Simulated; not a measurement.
Level of theory: DFT PBE, scalar-relativistic, plane waves, PAW. Settings: cutoff 420 eV, Γ-centred meshes spaced at most about 0.3 Å⁻¹, and about 0.25 Å⁻¹ or finer for metals (2π included), Gaussian smearing. Collinear spin in cells that started with moments and kept them past the coarse steps, no spin elsewhere.

These are static total energies at zero pressure. All come from trial cells, and lower structures may exist.

Question: Order these relaxed structures of NbAl₂F₃ by energy, lowest first, with the energy over the lowest of them.
1.

```xyz
6
Lattice="4.8822 0.0000 0.0000 -2.4411 4.2281 0.0000 0.0000 0.0000 5.1266" Properties=species:S:1:pos:R:3 pbc="T T T"
Al    2.4411    1.4094    1.1592
Al    0.0000    2.8187    3.9674
Nb    0.0000    0.0000    2.5633
F     2.4411    0.0000    0.0000
F    -1.2205    2.1140    0.0000
F     1.2205    2.1140    0.0000
```

2.

```xyz
6
Lattice="4.2417 0.0000 0.0000 -2.1209 3.6735 0.0000 0.0000 0.0000 6.0247" Properties=species:S:1:pos:R:3 pbc="T T T"
Al    0.0000    2.4490    3.0123
Al    0.0000    0.0000    3.0123
Nb    0.0000    0.0000    0.0000
F     0.0000    2.4490    1.1336
F     0.0000    2.4490    4.8910
F     2.1209    1.2245    0.0000
```

3.

```xyz
6
Lattice="2.4414 1.4095 3.9407 -2.4414 1.4095 3.9407 0.0000 -2.8191 3.9407" Properties=species:S:1:pos:R:3 pbc="T T T"
Al    0.0000    0.0000    8.3195
Al    0.0000    0.0000    3.5025
Nb    0.0000    0.0000    0.0000
F    -1.2207    0.7048    1.9703
F     1.2207    0.7048    1.9703
F     0.0000   -1.4095    1.9703
```

4.

```xyz
6
Lattice="5.0183 0.0000 0.0000 -2.5091 4.3460 0.0000 0.0000 0.0000 3.6406" Properties=species:S:1:pos:R:3 pbc="T T T"
Al    2.5091    1.4487    1.8203
Al    0.0000    2.8973    1.8203
Nb    0.0000    0.0000    1.8203
F    -1.2546    2.1730    0.0000
F     1.2546    2.1730    0.0000
F     2.5091    0.0000    0.0000
```

Answer: 3 (0 meV/atom), 1 (154 meV/atom), 2 (455 meV/atom), 4 (588 meV/atom). Forms: 3 R-3m, no spin; 1 P-3m1, moments up to 2.7 μB; 2 P-6m2, moments up to 1.3 μB; 4 P6/mmm, no spin. Counting F atoms around Al and Nb (those within 1.25 times the shortest such distance or 1.15 times the sum of covalent radii, 1.27 where that leaves under three; a plus sign parts nearer from farther groups; the shortest distance is added where it exceeds 1.18 times the sum of covalent radii; a slash parts the counts of unlike sites): cell 3 has Nb 6, Al 3; cell 1 has Nb 12 from 3.5 Å, Al 3; cell 2 has Nb 3+6, Al 2/6 from 3.1 Å; cell 4 has Nb 12 from 3.1 Å, Al 6 from 2.3 Å.

A magnetic state wasn't ruled out in cells without spin, among them R-3m, P6/mmm. Another magnetic order may lie lower. Cells relaxed within their symmetry can be saddle points. Some structure types and database cells were kept out of the candidates from the start, so a known form may be missing.

Run times: 4 of the runs behind this (PBE cell relaxation; inputs of 6 atoms) took 70 s to 9.9 min of wall time each, on one thread of Arm Neoverse V1. Launch command: `dft run input.yaml --threads 1 --pin off --max-ram 2560MiB --backend cpu --events-out ev --progress --plain --runs-dir out`. The hosts were shared with other jobs. The program was a development build.
